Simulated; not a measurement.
Theory: DFT PBE, scalar-relativistic, plane waves, PAW. Settings: cutoff 420 eV, Γ-centred meshes spaced at most about 0.3 Å⁻¹, and about 0.25 Å⁻¹ or finer for metals (2π included), Gaussian smearing. Spin is collinear in cells that carry moments; the others ran without spin or lost their moments.

All energies are static (0 K, no zero-point motion).

Question: Which of these relaxed structures of Ca3TiN3 is the lowest in energy?
A.
(no moments)
```xyz
7
Lattice="3.4868 0.0000 0.0000 0.0000 3.4868 0.0000 0.0000 0.0000 9.5101" Properties=species:S:1:pos:R:3 pbc="T T T"
Ca    1.7434    1.7434    2.4155
Ca    1.7434    1.7434    7.0946
Ca    0.0000    0.0000    0.0000
Ti    0.0000    0.0000    4.7550
N     0.0000    0.0000    2.8717
N     0.0000    0.0000    6.6384
N     1.7434    1.7434    0.0000
```

B.
(no moments)
```xyz
14
Lattice="7.5193 0.0000 0.0000 -3.7596 6.5119 0.0000 0.0000 0.0000 4.9756" Properties=species:S:1:pos:R:3 pbc="T T T"
Ca   -0.6140    2.2630    3.7317
Ca   -1.4928    5.9122    3.7317
Ca    2.1068    4.8486    3.7317
Ca    1.6528    1.6633    1.2439
Ca    5.2524    0.5997    1.2439
Ca    4.3737    4.2489    1.2439
Ti    3.7596    2.1706    3.7317
Ti    0.0000    4.3413    1.2439
N     1.8994    1.7743    3.7317
N     5.0330    0.7578    3.7317
N     4.3465    3.9798    3.7317
N    -0.5869    2.5321    1.2439
N     1.8602    4.7376    1.2439
N    -1.2734    5.7541    1.2439
```

C.
(no moments)
```xyz
14
Lattice="4.4226 -5.2877 0.0000 4.4226 5.2877 0.0000 0.0000 0.0000 5.0065" Properties=species:S:1:pos:R:3 pbc="T T T"
Ca    4.4226   -4.1938    3.7549
Ca    6.4221   -1.1994    3.7549
Ca    2.4232   -1.1994    3.7549
Ca    4.4226    4.1938    1.2516
Ca    6.4221    1.1994    1.2516
Ca    2.4232    1.1994    1.2516
Ti    4.4226    2.0256    3.7549
Ti    4.4226   -2.0256    1.2516
N     4.4226    3.9402    3.7549
N     6.1786    1.2820    3.7549
N     2.6667    1.2820    3.7549
N     4.4226   -3.9402    1.2516
N     2.6667   -1.2820    1.2516
N     6.1786   -1.2820    1.2516
```

Answer: C. The next of these, B, lies 30 meV/atom higher. Forms: C Cmcm; B P6_3/m; A P4/mmm. Counting N atoms around Ca and Ti (those within 1.25 times the shortest such distance or 1.15 times the sum of covalent radii; a plus sign parts nearer from farther groups; a slash parts the counts of unlike sites): C has Ca 4+1/5, Ti 3; B has Ca 4, Ti 3; A has Ca 5/4+2, Ti 2. Origin: A and C, invented; B, invented, matching a Materials Project cell.

For metals, differences of a few meV/atom aren't resolved. The magnetic state reached may not be the lowest. Cells relaxed within their symmetry can be saddle points. Some candidate types were left out of the draw beforehand, so a known form may be missing.
